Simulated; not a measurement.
**In started at a second open point in bixbyite In2O3, 81 atoms, charge +3**

Theory: DFT, PBEsol, PAW, plane waves.

Command:

```sh
dft run in.yaml --threads 8 --pin off --max-ram 118750MiB --runs-dir r --events-out ev --progress --plain --backend cuda --devices 0, --max-vram 170GiB
```

The input less its lattice and atoms:

```yaml
crystal:
  symmetry: { detect: false }
kpoints:
  mp_grid: { grid: [1, 1, 1], shift: [0.25, 0.25, 0.25] }
hamiltonian:
  xc: pbesol
total_charge: 3
scf:
  occupations: { method: fermi_dirac, width: 0.01 }
relax:
  f_tol: 0.03
  max_steps: 80
  escape_saddle: false
  adjacent_minimum: "off"
output:
  forces: true
  eigenvalues: true
  populations: true
  charged_corrections: { epsilon: 9 }
```

Start:

```xyz
81
Lattice="10.1614 0.0000 0.0000 0.0000 10.1614 0.0000 0.0000 0.0000 10.1614" Properties=species:S:1:pos:R:3 pbc="T T T"
In    2.5813    2.5167    2.5372
In    4.7489   10.1177    2.5205
In    0.3508    0.0198    7.5922
In    2.5207    4.7435   10.1598
In    7.6408    0.3647   10.1206
In   10.1563    2.5152    4.7672
In   10.1218    7.6006    0.3454
In    0.3801    5.0749    2.5190
In    2.5378    0.3560    5.0745
In    5.0955    2.5046    0.3145
In    5.4322    5.0742    2.5248
In    7.6136    5.4030   10.1543
In    2.5336    9.7804   10.1236
In    5.0890    2.5614    5.4493
In    5.4146    0.0079    7.5765
In    9.8087    0.0031    2.5471
In    7.6249    2.5562    2.5482
In    7.6171    4.7493    5.0850
In    2.5376    5.4052    5.0830
In    0.0264    7.6388    5.4235
In   10.1428    2.5420    9.8384
In    2.4956    7.5827    2.5447
In    5.1114    7.5989    4.7212
In    2.5412    2.5602    7.6282
In    4.7350    5.0940    7.6044
In    7.6281    7.6214    7.5982
In    2.5804    7.5926    7.6328
In    7.6108    7.6532    2.5528
In    7.5999    2.5110    7.6043
In    9.8505    5.0922    7.6072
In    7.5995    9.8184    5.0968
In    5.0561    7.6167    9.8187
In    5.0929    5.0517    5.1010
O     3.9791    1.5761    3.8679
O     6.2186    3.5080    3.8557
O     1.1187    1.5576    6.2882
O     3.8741    3.9899    1.5375
O     3.8923    6.2168    3.5256
O     6.2723    1.0819    1.5751
O     1.5640    3.8802    3.9704
O     3.5139    3.8897    6.2069
O     1.5931    6.2309    1.1357
O     1.1313    3.5058    1.1865
O     1.1879    1.1070    3.5384
O     3.4908    1.1705    1.1154
O     6.1565    6.6456    1.2070
O     3.9704    8.6038    1.2179
O     8.6001    8.9868    1.0977
O     6.6863    3.8898    1.1241
O     8.9394    1.1277    8.5774
O     6.6303    1.1863    6.1959
O     8.5652    1.1910    3.9261
O     3.8921    1.1253    6.6583
O     9.0440    3.5007    6.2901
O     9.0323    1.5484    1.1949
O     8.9558    3.9427    3.5586
O     8.9540    6.1986    1.5968
O     1.1322    8.6294    8.9635
O     1.1749    6.1974    6.6675
O     1.1888    3.9411    8.6118
O     1.1128    6.6335    3.8766
O     6.2885    9.0169    3.4949
O     1.1786    9.0086    1.5493
O     3.4919    8.9776    3.9808
O     1.5614    8.9816    6.2084
O     3.4991    6.2699    9.0032
O     3.9896    3.5285    8.9665
O     6.2094    1.5786    8.9655
O     1.5605    1.2189    9.0410
O     9.0198    6.6336    8.9712
O     8.9537    9.0443    6.6507
O     6.6533    8.9662    8.9964
O     6.1989    8.6070    6.2872
O     3.9804    6.6619    6.3137
O     9.0183    8.5839    3.8789
O     6.2851    6.1785    8.5989
O     6.3009    3.9768    6.7033
O     3.8502    9.0206    8.5837
O     8.5912    6.2643    6.2139
O     6.6664    6.2820    3.9814
O     8.6018    3.8895    9.0377
```

Steps:

```json
{"step": "start", "energy less the first (eV)": "0.000", "largest force component (eV/Å)": "6.547"}
{"step": "1", "energy less the first (eV)": "-5.297", "largest force component (eV/Å)": "1.426"}
{"step": "2", "energy less the first (eV)": "-6.083", "largest force component (eV/Å)": "0.170"}
{"step": "3", "energy less the first (eV)": "-6.133", "largest force component (eV/Å)": "0.037"}
{"step": "4", "energy less the first (eV)": "-6.134", "largest force component (eV/Å)": "0.004"}
```

End:

```xyz
81
Lattice="10.1614 0.0000 0.0000 0.0000 10.1614 0.0000 0.0000 0.0000 10.1614" Properties=species:S:1:pos:R:3 pbc="T T T"
In    2.5070    2.5040    2.5070
In    4.7204   10.1452    2.4761
In    0.3627   10.1516    7.6442
In    2.4761    4.7174   10.1482
In    7.6442    0.3598   10.1546
In   10.1482    2.4731    4.7204
In   10.1546    7.6412    0.3628
In    0.3247    5.0565    2.4868
In    2.4868    0.3217    5.0596
In    5.0596    2.4838    0.3247
In    5.3756    5.1150    2.2636
In    7.6840    5.4368    0.0119
In    2.5160    9.7944    0.0056
In    5.1180    2.2606    5.3756
In    5.4398    0.0089    7.6840
In    9.7974    0.0026    2.5160
In    7.6033    2.5356    2.4961
In    7.8964    4.7815    5.0424
In    2.2636    5.3726    5.1181
In    0.0119    7.6810    5.4398
In    0.0056    2.5129    9.7974
In    2.4961    7.6003    2.5386
In    5.0423    7.8933    4.7844
In    2.5386    2.4931    7.6033
In    4.7844    5.0393    7.8963
In    7.6532    7.6502    7.6532
In    2.5568    7.6186    7.6641
In    7.6216    7.6610    2.5568
In    7.6640    2.5538    7.6216
In    9.8354    5.0975    7.6734
In    7.6733    9.8324    5.1005
In    5.1005    7.6703    9.8354
In    5.0799    5.0768    5.0798
O     3.9319    1.5000    3.8418
O     6.0760    3.5707    3.8850
O     1.1275    1.5530    6.2682
O     3.8418    3.9290    1.5031
O     3.8851    6.0732    3.5737
O     6.2681    1.1246    1.5560
O     1.5030    3.8388    3.9320
O     3.5737    3.8820    6.0762
O     1.5560    6.2651    1.1276
O     1.0953    3.4919    1.1785
O     1.1784    1.0923    3.4949
O     3.4949    1.1754    1.0953
O     6.2291    6.7047    1.2155
O     3.9422    8.5493    1.2192
O     8.5789    8.9697    1.1225
O     6.6435    3.8791    1.0668
O     8.9727    1.1195    8.5790
O     6.7077    1.2125    6.2291
O     8.5523    1.2161    3.9422
O     3.8821    1.0637    6.6435
O     9.0934    3.5136    6.2781
O     9.0376    1.5782    1.1875
O     8.9445    3.9281    3.4526
O     8.9410    6.2149    1.6078
O     1.1225    8.5760    8.9727
O     1.2155    6.2261    6.7077
O     1.2192    3.9392    8.5524
O     1.0668    6.6405    3.8822
O     6.2781    9.0903    3.5166
O     1.1875    9.0346    1.5812
O     3.4525    8.9415    3.9311
O     1.6078    8.9380    6.2179
O     3.5166    6.2751    9.0933
O     3.9311    3.4495    8.9445
O     6.2179    1.6048    8.9409
O     1.5812    1.1845    9.0377
O     9.0648    6.6622    8.9818
O     8.9817    9.0618    6.6652
O     6.6652    8.9787    9.0648
O     6.2282    8.6540    6.3183
O     4.0841    6.5832    6.2750
O     9.0326    8.6011    3.8920
O     6.3183    6.2251    8.6570
O     6.2750    4.0810    6.5862
O     3.8920    9.0296    8.6041
O     8.6571    6.3153    6.2282
O     6.5863    6.2719    4.0841
O     8.6041    3.8889    9.0326
```

The calculation finished and met its thresholds.

Time: 4.7 s of wall time on one NVIDIA GB200 with 8 processor threads, on a host shared with other runs; peak host memory 1.9 GiB.

(1) How much energy did the relaxation gain, and which atom moved most?

The one k point has no symmetry partners, which can distort the end along one axis.

Answers

(1) 6.13 eV in 4 steps, from a start with small random displacements (neighbours that lie too close to an added atom are first pushed off); atom 14 (In) moved 0.31 Å, the median atom 0.06 Å (drift of the whole cell removed).
